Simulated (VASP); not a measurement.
# Vibrations of Ga2O3 at several levels of theory

How much do the zone-centre frequencies of Ga2O3 depend on the functional? The starting structure is a measured crystal structure from the Crystallography Open Database.

Main program and level: VASP 6.6.1; Kohn-Sham DFT with plane waves and PAW; LDA, PBEsol, PBE, PBEsol + D3(BJ) and r2SCAN.

### 1. Set-up

Symmetry: C2/m, No. 12, monoclinic system. Conventional cell: a = 12.214 Å, b = 3.037 Å, c = 5.798 Å, α = 90.00°, β = 103.83°, γ = 90.00°. Ga has 6 O at 1.94 to 2.07 Å nearest. Nearest to Ga lie 4 O at 1.83 to 1.86 Å. Nearest to O lie 3 Ga at 1.83 to 1.94 Å. O has 4 Ga at 1.86 to 2.07 Å nearest. O has 3 Ga at 1.83 to 1.94 Å nearest. Farther neighbours and most contacts between anions are not listed.

As a file:

```cif
data_structure
_symmetry_space_group_name_H-M 'C2/m'
_symmetry_Int_Tables_number 12
_cell_length_a 12.2140
_cell_length_b 3.0371
_cell_length_c 5.7981
_cell_angle_alpha 90.000
_cell_angle_beta 103.830
_cell_angle_gamma 90.000
_cell_volume 208.85
loop_
_atom_site_label
_atom_site_type_symbol
_atom_site_symmetry_multiplicity
_atom_site_Wyckoff_symbol
_atom_site_fract_x
_atom_site_fract_y
_atom_site_fract_z
_atom_site_occupancy
Ga1 Ga 4 i 0.34134 0.00000 0.68598 1
Ga2 Ga 4 i 0.40950 0.50000 0.20540 1
O1 O 4 i 0.00410 0.50000 0.74340 1
O2 O 4 i 0.32670 0.50000 0.43680 1
O3 O 4 i 0.33550 0.50000 0.89020 1
```

### 2. Modes with LDA

LDA, the lowest rung, knows the local density alone. The cell comes from a relaxation at this level, not shown (103.04 Å³).

INCAR reads:

```
SYSTEM = Ga2O3
PREC = Accurate
ENCUT = 520
EDIFF = 1E-08
NELM = 100
ISMEAR = 0
SIGMA = 0.03
LREAL = .FALSE.
ALGO = Normal
GGA = CA
NBANDS = 54
LORBIT = 11
LWAVE = .FALSE.
LCHARG = .FALSE.
KPAR = 16
IBRION = 6
NFREE = 2
POTIM = 0.015
NSW = 1
ISIF = 2
```

POSCAR reads:

```
Ga2O3
1.0
    0.0000000000      3.0250690185      0.0000000000
   -1.3749254887      0.0000000000      5.6008219600
    6.0805437247     -1.5125345093      0.0055026909
Ga O
4 6
Direct
    0.3411033344      0.6855537421      0.6822066688
    0.6588966656      0.3144462579      0.3177933312
    0.9091840841      0.2047913807      0.8183681681
    0.0908159159      0.7952086193      0.1816318319
    0.5035648194      0.7442764130      0.0071296389
    0.4964351806      0.2557235870      0.9928703611
    0.8269515000      0.4381877376      0.6539029999
    0.1730485000      0.5618122624      0.3460970001
    0.8340394402      0.8904506741      0.6680788803
    0.1659605598      0.1095493259      0.3319211197
```

KPOINTS reads:

```
Automatic mesh
0
Gamma
8 4 8
0 0 0
```

PAW data sets: Ga_d and O (LDA family, release 64).

Started as:

```console
mpirun -np 16 vasp_std
```

Output:

```text
[banner, memory and clock lines left out]
running   16 mpi-ranks, on    1 nodes
 distrk:  each k-point on    1 cores,   16 groups
 distr:  one band on    1 cores,    1 groups

 POSCAR found type information on POSCAR GaO
 POSCAR found :  2 types and      10 ions
|                                                                             |
|           W    W    AA    RRRRR   N    N  II  N    N   GGGG   !!!           |
|           W    W   A  A   R    R  NN   N  II  NN   N  G    G  !!!           |
|           W    W  A    A  R    R  N N  N  II  N N  N  G       !!!           |
|           W WW W  AAAAAA  RRRRR   N  N N  II  N  N N  G  GGG   !            |
|           WW  WW  A    A  R   R   N   NN  II  N   NN  G    G                |
|           W    W  A    A  R    R  N    N  II  N    N   GGGG   !!!           |
|                                                                             |
|     For optimal performance we recommend to set                             |
|       NCORE = 2 up to number-of-cores-per-socket                            |
|     NCORE specifies how many cores store one orbital (NPAR=cpu/NCORE).      |
|     This setting can greatly improve the performance of VASP for DFT.       |
|     The default, NCORE=1 might be grossly inefficient on modern             |
|     multi-core architectures or massively parallel machines. Do your        |
|     Unfortunately you need to use the default for GW and RPA                |
|     calculations (for HF NCORE is supported but not extensively tested      |
|     yet).                                                                   |
|                                                                             |

 LDA part: xc-table for (Slater(with rela. corr.)+CA(PZ))
 , standard interpolation
 POSCAR, INCAR and KPOINTS ok, starting setup
 FFT: planning ... GRIDC
 FFT: planning ... GRID_SOFT
 FFT: planning ... GRID
 WAVECAR not read
 entering main loop
       N       E                     dE             d eps       ncg     rms          rms(c)
DAV:   1     0.120254313301E+04    0.12025E+04   -0.40265E+04  9870   0.301E+03
DAV:   2     0.184007216152E+03   -0.10185E+04   -0.96264E+03  8696   0.811E+02
DAV:   3    -0.574573863454E+02   -0.24146E+03   -0.23507E+03  9696   0.260E+02
DAV:   4    -0.766202876996E+02   -0.19163E+02   -0.18951E+02 10422   0.796E+01
DAV:   5    -0.773240632026E+02   -0.70378E+00   -0.70222E+00 10978   0.154E+01    0.171E+01
DAV:   6    -0.683289197149E+02    0.89951E+01   -0.30951E+01 15768   0.636E+01    0.478E+00
DAV:   7    -0.683832819471E+02   -0.54362E-01   -0.33034E+00  9300   0.102E+01    0.334E+00
DAV:   8    -0.682695131273E+02    0.11377E+00   -0.63457E-01 12058   0.769E+00    0.138E+00
DAV:   9    -0.682315581109E+02    0.37955E-01   -0.16253E-01 12304   0.526E+00    0.262E-01
DAV:  10    -0.682326257107E+02   -0.10676E-02   -0.23317E-02 10900   0.110E+00    0.124E-01
DAV:  11    -0.682327288875E+02   -0.10318E-03   -0.23176E-03 11290   0.604E-01    0.825E-02
DAV:  12    -0.682326828656E+02    0.46022E-04   -0.68282E-04 12000   0.381E-01    0.191E-02
DAV:  13    -0.682326853187E+02   -0.24531E-05   -0.11521E-04 11644   0.943E-02    0.554E-03
DAV:  14    -0.682326866050E+02   -0.12863E-05   -0.19788E-05 11772   0.626E-02    0.703E-03
DAV:  15    -0.682326861117E+02    0.49331E-06   -0.25481E-06 13898   0.251E-02    0.285E-03
DAV:  16    -0.682326861301E+02   -0.18419E-07   -0.14353E-06 10636   0.788E-03    0.621E-04
DAV:  17    -0.682326861301E+02    0.23647E-10   -0.12026E-07 10096   0.641E-03    0.394E-04
DAV:  18    -0.682326861309E+02   -0.81673E-09   -0.41345E-08  7706   0.328E-03
   1 F= -.68232686E+02 E0= -.68232686E+02  d E =-.186147E-15
[... from here on, the cycles between the ionic steps are left out ...]
   2 F= -.68230624E+02 E0= -.68230624E+02  d E =-.512897E-15
   3 F= -.68230634E+02 E0= -.68230634E+02  d E =-.165875E-14
   4 F= -.68231408E+02 E0= -.68231408E+02  d E =-.359939E-15
   5 F= -.68231404E+02 E0= -.68231404E+02  d E =-.153353E-12
   6 F= -.68230673E+02 E0= -.68230673E+02  d E =-.740315E-13
   7 F= -.68230620E+02 E0= -.68230620E+02  d E =-.107282E-22
   8 F= -.68230222E+02 E0= -.68230222E+02  d E =-.685124E-11
   9 F= -.68230266E+02 E0= -.68230266E+02  d E =-.590753E-26
  10 F= -.68230568E+02 E0= -.68230568E+02  d E =-.198326E-25
  11 F= -.68230574E+02 E0= -.68230574E+02  d E =-.907129E-26
  12 F= -.68229897E+02 E0= -.68229897E+02  d E =-.390568E-23
  13 F= -.68229839E+02 E0= -.68229839E+02  d E =-.604183E-12
  14 F= -.68230237E+02 E0= -.68230237E+02  d E =-.374788E-11
  15 F= -.68230149E+02 E0= -.68230149E+02  d E =-.469962E-25
  16 F= -.68230254E+02 E0= -.68230254E+02  d E =-.167955E-25
  17 F= -.68230250E+02 E0= -.68230250E+02  d E =-.831524E-26
  18 F= -.68232047E+02 E0= -.68232047E+02  d E =-.103484E-10
  19 F= -.68232051E+02 E0= -.68232051E+02  d E =-.222574E-26
  20 F= -.68230604E+02 E0= -.68230604E+02  d E =-.122248E-25
  21 F= -.68230557E+02 E0= -.68230557E+02  d E =-.871306E-11
  22 F= -.68231948E+02 E0= -.68231948E+02  d E =-.790800E-26
  23 F= -.68231954E+02 E0= -.68231954E+02  d E =-.777514E-26
  24 F= -.68230806E+02 E0= -.68230806E+02  d E =-.263381E-26
  25 F= -.68230797E+02 E0= -.68230797E+02  d E =-.215346E-25
  26 F= -.68231989E+02 E0= -.68231989E+02  d E =-.894211E-11
  27 F= -.68231988E+02 E0= -.68231988E+02  d E =-.177044E-24
  28 F= -.68231429E+02 E0= -.68231429E+02  d E =-.139409E-25
  29 F= -.68231426E+02 E0= -.68231426E+02  d E =-.106982E-25
  30 F= -.68229678E+02 E0= -.68229678E+02  d E =-.133462E-24
 Finite differences progress:
  Degree of freedom:  15/ 15
  Displacement:        1/  2
  Total:              29/ 30
 bond charge predicted
       N       E                     dE             d eps       ncg     rms          rms(c)
DAV:   1    -0.682222356981E+02    0.74423E-02   -0.48636E+00  8784   0.909E+00    0.253E-01
DAV:   2    -0.682301588434E+02   -0.79231E-02   -0.97414E-02 11048   0.284E+00    0.161E-01
DAV:   3    -0.682299051771E+02    0.25367E-03   -0.60154E-03 12152   0.631E-01    0.843E-02
DAV:   4    -0.682297563862E+02    0.14879E-03   -0.94692E-04 12706   0.345E-01    0.192E-02
DAV:   5    -0.682297984919E+02   -0.42106E-04   -0.48323E-04 10100   0.151E-01    0.130E-02
DAV:   6    -0.682297955570E+02    0.29349E-05   -0.15654E-05 12954   0.161E-01    0.773E-03
DAV:   7    -0.682297950746E+02    0.48245E-06   -0.71682E-06 14270   0.443E-02    0.259E-03
DAV:   8    -0.682297952035E+02   -0.12896E-06   -0.31314E-06 10976   0.252E-02    0.924E-04
DAV:   9    -0.682297952118E+02   -0.82746E-08   -0.34837E-07 10688   0.106E-02    0.385E-04
DAV:  10    -0.682297952183E+02   -0.64538E-08   -0.11984E-07  9768   0.618E-03    0.260E-04
DAV:  11    -0.682297952204E+02   -0.21337E-08   -0.37887E-08  7828   0.263E-03
  31 F= -.68229795E+02 E0= -.68229795E+02  d E =-.427163E-11
 Finite differences progress:
  Degree of freedom:  15/ 15
  Displacement:        2/  2
  Total:              30/ 30
```

Wall time 11 min (16 MPI ranks of Intel Xeon 6975P-C (Granite Rapids), shared host); peak memory 15 GiB; 2.3 h of CPU time.

The logs omit lines about the potential files and the build; timing stands in the text.

(Part 1 of 4 ends here.)

[Lines on the potential files, build, host, timing and source positions are cut from VASP's logs without a mark.]

[Logs are printed without paths, hosts, clocks, repeated set-up lines and the standing remarks that a program may print on its own settings, such as how far it seeks lower states.]

[Hosts, paths, dates, database ids (printed as entryN), source tags and the programs' standing remarks are cut or masked in the printed files.]
